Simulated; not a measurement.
An input:

```yaml
crystal:
  lattice:
    - [-1.362137973, 1.362137973, 1.362137973]
    - [1.362137973, -1.362137973, 1.362137973]
    - [1.362137973, 1.362137973, -1.362137973]
  atoms:
    - { symbol: Fe, position: [0.0, 0.0, 0.0] }
hamiltonian:
  xc: pbe
  pseudopotentials:
    kind: paw
    paw:
      Fe: "pseudopotentials/Fe.paw"
basis:
  ecutwfc: 420
  fft_grid_basis: typed
kpoints:
  mp_grid: { grid: [26, 26, 26], shift: [0, 0, 0] }
magnetization:
  spin_polarized: false
scf:
  occupations: { method: fermi_dirac, width: 0.1 }
output:
  stress: true
```

Output

```
Engine: dft, x86_64-unknown-linux-gnu
Pseudopotentials: kind: paw
Pseudopotential: Fe, paw, valence charge 16, recommended cutoff 420 eV (normal) 
Functional definition: PBE
  parameter kappa = 0.804
  parameter beta = 0.06672455060314922
  exchange = pbe_x(kappa = kappa, mu = beta*pi^2/3)
  correlation = pbe_c(beta = beta)
Crystal: 1 atoms, lattice volume = 10.109 Å³
Basis set: ecut = 420 eV, 201 PW (Γ)
Bands: 12, of which v1, the nominal top of the filled ones, is band 8 counted from 1 (7 counted from 0)
Symmetry: 48 space group operations
Space group: Im-3m (ITA 229), of the structure as read, at distance tolerance 2.2e-5 Å
k-points: 511 of 17576
Non-local potential: Fe, projectors of the file, l = 0: 3, l = 1: 2, l = 2: 3, l = 3: 1
PAW form: soft (Blöchl's): semilocal exchange-correlation on the pseudo side does not see the compensation charge
PAW one-centre angular grid: Fe, 590 points (default); XC on 64 Gauss nodes
Initial density: superposition of atomic densities (neutral atoms: chi_scale 0, normalization atom), corrected by the library's trained network
Initial wavefunctions: pseudopotential atomic-orbital guess
Functional: x = pbe(κ = 0.804, μ = 0.2195149727645171), c = pbe(β = 0.06672455060314922)
SCF iter   1: F=—  HF=-4480.047062 eV  |F-HF|=—  |Δ(HF+E_count)|=         —  Δρ=4.55e-3  dr2=9.55e-4  ethr=1.77e-3  ⟨swp⟩=4.9  Hψ=32619  notcnv=0
SCF iter   2: F=—  HF=-4480.046809 eV  |F-HF|=—  |Δ(HF+E_count)|=   2.53e-4  Δρ=1.42e-3  dr2=4.93e-5  ethr=5.97e-6  ⟨swp⟩=1.6  Hψ=11565  notcnv=0
SCF iter   3: F=—  HF=-4480.046810 eV  |F-HF|=—  |Δ(HF+E_count)|=   7.52e-7  Δρ=4.39e-4  dr2=6.14e-6  ethr=3.08e-7  ⟨swp⟩=2.5  Hψ=10044  notcnv=0
iter 4 did not close the SCF: its close was put off for the readings that it lacked (scf_convergence_deferred on its scf_iter line)
SCF iter   4: F=-4480.046812 eV  HF=-4480.046813 eV  |F-HF|=2.05e-8  |Δ(HF+E_count)|=   2.92e-6  Δρ=2.29e-5  dr2=7.73e-9  ethr=3.84e-8  ⟨swp⟩=2.0  Hψ=8881  notcnv=0
iter 5 did not close the SCF: its close was put off for the readings that it lacked (scf_convergence_deferred on its scf_iter line)
SCF iter   5: F=-4480.046812 eV  HF=-4480.046812 eV  |F-HF|=7.73e-11  |Δ(HF+E_count)|=   1.92e-8  Δρ=1.73e-6  dr2=1.11e-10  ethr=4.83e-11  ⟨swp⟩=2.1  Hψ=10602  notcnv=0
SCF iter   6: F=-4480.046812 eV  HF=-4480.046812 eV  |F-HF|=0.00e0  |Δ(HF+E_count)|=  1.27e-11  Δρ=1.39e-7  dr2=3.99e-13  ethr=1.00e-12  ⟨swp⟩=1.5  Hψ=17946  notcnv=0
SCF 1 converged in 6 iterations: F = -4480.046812 eV  dr2 = 3.99e-13
SCF converged after 6 iterations
Free energy (F): -4480.046812 eV
Harris-Foulkes:  -4480.046812 eV  (|F-HF|=0.00e0)
Internal energy: -4479.947388 eV  (E = F + TS)
E sigma→0 (E₀):  -4479.997100 eV
Entropy (-TS):   -0.099424 eV (-99.424 meV/atom)
Fermi energy:    21.452821 eV
--- Per-component energies (eV) ---
  E_band       = -171.550091
  E_kinetic    = 355.386450
  E_local      = -1916.556818  (includes V_loc(G=0)·N_el)
  E_nonlocal   = 214.597632
  E_hartree    = 812.305387
  E_xc         = -119.459284
  E_vxc        = -153.954236  (∫ρ·V_xc dr)
  E_paw        = -1364.037241  (= ΣΔE_a)
  E_vpaw       = -295.634876  (= ΣTr[D̂ρ^β])
  E_aug_tail   = 0.000966  (compensation charges beyond the density's cutoff)
  E_ewald      = -2462.184479
  E_smearing   = -0.099424  (= −TS)
  E_closure    = 0.000000  (closes the sum)
  Σ components = -4480.046812   (vs F -4480.046812, Δ=0.00e0)
--- Stress (GPa, compression-positive) ---
       11.985694      -0.000000      -0.000000
        0.000000      11.985694       0.000000
       -0.000000      -0.000000      11.985694
  P = ⅓ Tr σ = 11.9857 GPa (119.857 kbar)
```

Run time: the PBE equation of state behind this took 4.5 s on one thread (processor not recorded). The program was a development build.
